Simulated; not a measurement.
Ribbons are cut from the relaxed SnSe monolayer (P3m1, bond 2.74 Å, gap on the mesh 2.26 eV); N counts dimer lines (armchair) or zigzag chains, and the edge energy is per length, the mean of both edges over the sheet. Caps count from half an H2 molecule.

Theory: DFT PBE, scalar-relativistic, plane waves, PAW.

Settings: cutoff 420 eV, Γ-centred mesh 1×1×14 on the computed 10-atom cell, Gaussian smearing of 0.05 eV; collinear spin from starting moments 0 0 0 1 1 0 0 0 0 0 μB.

Start (zigzag, N = 4 with H caps, edge spins started parallel):

```xyz
10
Lattice="22.9000 0.0000 0.0000 0.0000 10.9000 0.0000 0.0000 0.0000 3.9143" Properties=species:S:1:pos:R:3 pbc="T T T"
Sn    6.8272    4.6724    0.0000
Sn   10.2171    4.6724    1.9571
Sn   13.6069    4.6724    0.0000
Sn   16.9968    4.6724    1.9571
Se    5.6973    6.2276    1.9571
Se    9.0871    6.2276    0.0000
Se   12.4770    6.2276    1.9571
Se   15.8668    6.2276    3.9143
H    18.4137    5.6475    1.9571
H     4.4863    5.3943    1.9571
```

Q: What does the relaxation give?

A: The free energy falls by 19 meV/atom.

| Item | Value |
| --- | --- |
| edge energy (eV/Å) | 0.156 |
| period (Å) | 3.999 |
| gap on the mesh (eV) | 1.21 |
| size of the moment (μB per cell) | 0.00 |

Relaxed structure:
```
CELL_PARAMETERS angstrom
22.90000 0.00000 0.00000
0.00000 10.90000 0.00000
0.00000 0.00000 3.99932
ATOMIC_POSITIONS crystal
Sn 0.31597 0.41793 0.00000
Sn 0.44964 0.46611 0.50000
Sn 0.59299 0.45752 0.00000
Sn 0.72266 0.42053 0.50000
Se 0.25141 0.53951 0.50000
Se 0.39359 0.60093 0.00000
Se 0.54354 0.60738 0.50000
Se 0.69257 0.58496 0.00000
H 0.79595 0.47541 0.50000
H 0.20570 0.44272 0.50000
```

Time: 29 min on 4 threads of Intel(R) Xeon(R) Platinum 8259CL CPU @ 2.50GHz (Skylake/Cascade Lake), with other jobs on the host, peak memory 2.4 GiB.